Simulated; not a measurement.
Tubes are rolled from the relaxed GeSe monolayer (P3m1, bond 2.56 Å, gap on the mesh 2.31 eV), with Ge inside where it is buckled; atoms and period are relaxed, and energies count from the flat sheet.

Method: DFT PBE, scalar-relativistic, plane waves, PAW.

Cutoff 420 eV, Gaussian smearing of 0.05 eV, energies at zero smearing, symmetry of each start kept, no spin polarisation.

| start | atoms | k mesh | excess energy (meV/atom) | period (Å) | mean diameter (Å) | gap on the mesh (eV) | highest filled level or Fermi level under vacuum (eV) |
| --- | --- | --- | --- | --- | --- | --- | --- |
| (5,0) | 20 | 1×1×8 | 142.9 | 6.376 | 6.35 | 1.38 | 5.74 |
| (5,5) | 20 | 1×1×13 | 32.8 | 3.725 | 9.84 | 2.20 | 5.85 |

An odd mesh misses points on the zone edge, so a gap read on it can be too wide.

Cost: 2 runs of about 50 core-minutes in all, on Intel Xeon 6975P-C (Granite Rapids) (shared hosts).